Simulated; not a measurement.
# BaF2 (MoSi2-type structure)

Method: PBEsol, scalar-relativistic; no spin polarisation; PAW, 420 eV, Γ-centred 12×12×12 mesh, 0.05 eV Gaussian smearing. The datasets are the program's generated set soft_2.

```cif
data_structure
_symmetry_space_group_name_H-M 'P 1'
_symmetry_Int_Tables_number 1
_cell_length_a 4.5875
_cell_length_b 4.5875
_cell_length_c 4.5875
_cell_angle_alpha 134.214
_cell_angle_beta 134.214
_cell_angle_gamma 66.753
_cell_volume 48.80
loop_
_atom_site_label
_atom_site_type_symbol
_atom_site_fract_x
_atom_site_fract_y
_atom_site_fract_z
_atom_site_occupancy
Ba1 Ba 0.00000 0.00000 0.00000 1
F1 F 0.34102 0.34102 0.00000 1
F2 F 0.65898 0.65898 0.00000 1
```

This is a trial structure; measured cells of the compound in the Crystallography Open Database are in space group Fm-3m.

Cell and atoms are those of this level's equilibrium.

Path: Γ–X–P–N–Γ–M–S | S0–Γ | X–R | G–M, with Γ = (0.000, 0.000, 0.000), X = (0.000, 0.000, 0.500), P = (0.250, 0.250, 0.250), N = (0.000, 0.500, 0.000), M = (0.500, 0.500, -0.500), S = (0.304, 0.696, -0.304), S0 = (-0.304, 0.304, 0.304), R = (-0.109, 0.109, 0.500), G = (0.500, 0.500, -0.109) in reciprocal vectors of the calculation's cell.

Q: Is it a metal or an insulator, and if it has a gap, where are the band edges on this path?

A: An insulator with a gap of 4.14 eV on the path, the valence band topping at Γ and the conduction band bottoming at M; the smallest direct gap is 4.67 eV.

Bands as a text map, energy in eV from the Fermi level (dashes), each leg drawn with the same width:
```
  4.86 | *                 ****       ** *****    ****                 *  ***
  4.57 |*  *                       ***                    **                 
  4.29 |                    ****                    ***                      
  4.00 |                        *                 **   *                *    
  3.71 |  *                                      *                           
  3.43 |                         *              *       *                    
  3.14 |                          *            *                         *   
  2.86 | *                         *          *          *                   
  2.57 |*                           ***                   **              *  
  2.29 |                               ***  **                               
  2.00 |                                  **                               **
  1.71 |                                                                     
  1.43 |                                                                     
  1.14 |                                                                     
  0.86 |                                                                     
  0.57 |                                                                     
  0.29 |                                                                     
  0.00 |---------------------------------------------------------------------
 -0.29 |                                                                     
 -0.57 |                                                                     
 -0.86 |                                                                     
 -1.14 |                                                                     
 -1.43 |                                                                     
 -1.71 |                                                                     
 -2.00 |**                         **                    ***                 
 -2.29 |  ****                   **  *                ***                    
 -2.57 |      *****            **     *          *****      ************     
 -2.86 |    *******************        *  *******           *****       *****
        Γ      X      P      N      Γ      M      SS       ΓX      RG       M
```

Formal charges Ba²⁺, F⁻ balance and leave closed shells on every ion, so a band insulator is expected, and the gap is 4.14 eV.

Semilocal functionals underestimate band gaps, commonly by a third or more. Spin–orbit coupling, which matters for such heavy elements, is left out.

Run time: the PBEsol single point behind this (3 atoms in its input) needed 18 s of wall time on 4 threads (processor not recorded). The program was a development build.
